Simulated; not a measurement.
# SrHgO2: the cost of one run

Computed with an electronic-structure code (DFT PBE, scalar-relativistic, plane waves, PAW, unless a step's input says otherwise).

## 1. The system as given

The structure is trigonal, space group R-3m (No. 166). The conventional cell has a = 3.848 Å, b = 3.848 Å, c = 19.125 Å, α = 90.00°, β = 90.00°, γ = 120.00°. Sr (site symmetry -3m) is surrounded by 6 O at 2.53 Å. Hg (site symmetry -3m) has 2 O at 1.98 Å as nearest neighbours. Around O (site symmetry 3m) lie 1 Hg at 1.98 Å and 3 Sr at 2.53 Å.

Coordinates:

```cif
data_structure
_symmetry_space_group_name_H-M 'P 1'
_symmetry_Int_Tables_number 1
_cell_length_a 6.7512
_cell_length_b 6.7512
_cell_length_c 6.7512
_cell_angle_alpha 33.117
_cell_angle_beta 33.117
_cell_angle_gamma 33.117
_cell_volume 81.75
loop_
_atom_site_label
_atom_site_type_symbol
_atom_site_fract_x
_atom_site_fract_y
_atom_site_fract_z
_atom_site_occupancy
Sr1 Sr 0.50000 0.50000 0.50000 1
Hg1 Hg 0.00000 0.00000 0.00000 1
O1 O 0.10368 0.10368 0.10368 1
O2 O 0.89632 0.89632 0.89632 1
```

The structure comes from the Materials Project (structure only).

## 2. A distortion that keeps the symmetry

The change: strain xx, yy, zz, yz, xz, xy = -1.9, -1.9, -4.9, +0.0, +0.0, +0.0 %; atoms moved by 0.03 Å root mean square, at most 0.04 Å.

File input.yaml:

```yaml
crystal:
  lattice:
    - [1.8865075816, 1.0891756601, 6.059588086]
    - [-1.8865075816, 1.0891756601, 6.059588086]
    - [0.0, -2.1783513202, 6.059588086]
  atoms:
    - { symbol: Sr, position: [0.5, 0.5, 0.5] }
    - { symbol: Hg, position: [0.0, 0.0, 0.0] }
    - { symbol: O, position: [0.1058977491, 0.1058977491, 0.1058977491] }
    - { symbol: O, position: [0.8941022509, 0.8941022509, 0.8941022509] }
basis:
  ecutwfc: 420
kpoints:
  mp_grid: { grid: [9, 9, 9] }
hamiltonian:
  xc: pbe
scf:
  occupations: { method: gaussian, width: 0.02 }
output:
  forces: true
  stress: true
  eigenvalues: true
```

On the command line:

```sh
$ dft run input.yaml --threads 1 --pin off --max-ram 1331MiB --backend cpu --events-out ev --progress --plain --runs-dir out
```

**Question.** How long does this run take on 1 thread of an x86-64 CPU, shared host, and how much memory does it need?

About 7.2 s, with a peak of 0.54 GiB.
